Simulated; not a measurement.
An input:

```yaml
crystal:
  lattice:
    - [3.1763805597, 0.0, 0.0]
    - [-1.5881902798, 2.7508262568, 0.0]
    - [0.0, 0.0, 10.3306460282]
  atoms:
    - { symbol: Mg, position: [0.0, 1.0, 0.0] }
    - { symbol: Mg, position: [0.0, 0.0, 0.5] }
    - { symbol: Mg, position: [0.3333333333, 0.6666666667, 0.25] }
    - { symbol: Mg, position: [0.6666666667, 0.3333333333, 0.75] }
hamiltonian:
  xc: pbesol
  pseudopotentials:
    kind: paw
    paw:
      Mg: "pseudopotentials/Mg.paw"
basis:
  ecutwfc: 420
  fft_grid_basis: typed
kpoints:
  mp_grid: { grid: [13, 13, 4], shift: [0, 0, 0] }
magnetization:
  spin_polarized: false
scf:
  occupations: { method: fermi_dirac, width: 0.1 }
  lower_state_search: "off"
output:
  stress: true
```

Output

```
Warning: the record states the generating functional pbe (its physics header spells it `PBE`), which answers neither for hamiltonian.xc's functional nor for the pbesol family's — results may be inconsistent (PPs are generated against a specific XC)
Engine: dft, x86_64-unknown-linux-gnu
Pseudopotentials: kind: paw
Pseudopotential: Mg, paw, valence charge 10, recommended cutoff 420 eV (normal) 
Functional definition: PBEsol
  exchange = pbesol_x
  correlation = pbesol_c
Crystal: 4 atoms, lattice volume = 90.266 Å³
Basis set: ecut = 420 eV, 1775 PW (Γ)
Bands: 24, of which v1, the nominal top of the filled ones, is band 20 counted from 1 (19 counted from 0)
Symmetry: 24 space group operations
Space group: P63/mmc (ITA 194), of the structure as read, at distance tolerance 4.5e-5 Å
k-points: 63 of 676
Non-local potential: Mg, projectors of the file, l = 0: 3, l = 1: 2, l = 2: 1
PAW form: soft (Blöchl's): semilocal exchange-correlation on the pseudo side does not see the compensation charge
PAW frozen core: Mg, regenerated for the run's functional, and the local potential with it (the file was generated under x = pbe(κ = 0.804, μ = 0.2195149727645171), c = pbe(β = 0.06672455060314922))
PAW one-centre angular grid: Mg, 110 points (default); XC on 64 Gauss nodes
Initial density: superposition of atomic densities (neutral atoms: chi_scale 0, normalization atom), corrected by the library's trained network
Initial wavefunctions: pseudopotential atomic-orbital guess
Functional: x = pbesol(κ = 0.804, μ = 0.12345679012345678), c = pbesol(β = 0.046)
SCF iter   1: F=—  HF=-7648.199991 eV  |F-HF|=—  |Δ(HF+E_count)|=         —  Δρ=2.10e-3  dr2=1.80e-3  ethr=1.77e-3  ⟨swp⟩=5.6  Hψ=6709  notcnv=0
SCF iter   2: F=—  HF=-7648.197979 eV  |F-HF|=—  |Δ(HF+E_count)|=   2.01e-3  Δρ=8.61e-4  dr2=4.35e-4  ethr=4.51e-6  ⟨swp⟩=2.0  Hψ=3078  notcnv=0
SCF iter   3: F=—  HF=-7648.197834 eV  |F-HF|=—  |Δ(HF+E_count)|=   1.46e-4  Δρ=2.44e-4  dr2=6.45e-5  ethr=1.09e-6  ⟨swp⟩=2.0  Hψ=2608  notcnv=0
SCF iter   4: F=—  HF=-7648.197831 eV  |F-HF|=—  |Δ(HF+E_count)|=   2.04e-6  Δρ=3.21e-5  dr2=9.71e-7  ethr=1.61e-7  ⟨swp⟩=2.0  Hψ=1700  notcnv=0
iter 5 did not close the SCF: its close was put off for the readings that it lacked (scf_convergence_deferred on its scf_iter line)
SCF iter   5: F=-7648.197831 eV  HF=-7648.197832 eV  |F-HF|=9.68e-8  |Δ(HF+E_count)|=   3.95e-8  Δρ=1.15e-5  dr2=9.48e-8  ethr=2.43e-9  ⟨swp⟩=2.0  Hψ=2783  notcnv=0
SCF iter   6: F=-7648.197831 eV  HF=-7648.197831 eV  |F-HF|=2.36e-9  |Δ(HF+E_count)|=   4.88e-8  Δρ=1.96e-6  dr2=2.37e-9  ethr=2.37e-10  ⟨swp⟩=2.1  Hψ=5725  notcnv=0
SCF 1 converged in 6 iterations: F = -7648.197831 eV  dr2 = 2.37e-9
SCF converged after 6 iterations
Free energy (F): -7648.197831 eV
Harris-Foulkes:  -7648.197831 eV  (|F-HF|=2.36e-9)
Internal energy: -7648.130291 eV  (E = F + TS)
E sigma→0 (E₀):  -7648.164061 eV
Entropy (-TS):   -0.067541 eV (-16.885 meV/atom)
Fermi energy:    5.791165 eV
--- Per-component energies (eV) ---
  E_band       = -1418.640758
  E_kinetic    = 299.906372
  E_local      = -6454.716270  (includes V_loc(G=0)·N_el)
  E_nonlocal   = 385.551944
  E_hartree    = 2302.138143
  E_xc         = -112.687676
  E_vxc        = -146.102751  (∫ρ·V_xc dr)
  E_paw        = -1125.106192  (= ΣΔE_a)
  E_vpaw       = -107.555765  (= ΣTr[D̂ρ^β])
  E_aug_tail   = -0.000009  (compensation charges beyond the density's cutoff)
  E_ewald      = -2943.452053
  E_core_change = 0.235449  (= ΣΔE_core)
  E_smearing   = -0.067541  (= −TS)
  E_closure    = -0.000000  (closes the sum)
  Σ components = -7648.197831   (vs F -7648.197831, Δ=0.00e0)
--- Stress (GPa, compression-positive) ---
        0.107667       0.000000       0.000000
        0.000000       0.107667       0.000000
        0.000000       0.000000       0.070687
  P = ⅓ Tr σ = 0.0953 GPa (0.953 kbar)
```

Run time: the PBEsol equation of state behind this (4 atoms in its input) needed 1.3 s on 2 threads of Intel Xeon 6975P-C (Granite Rapids). The host was shared with other jobs. The program was a development build.
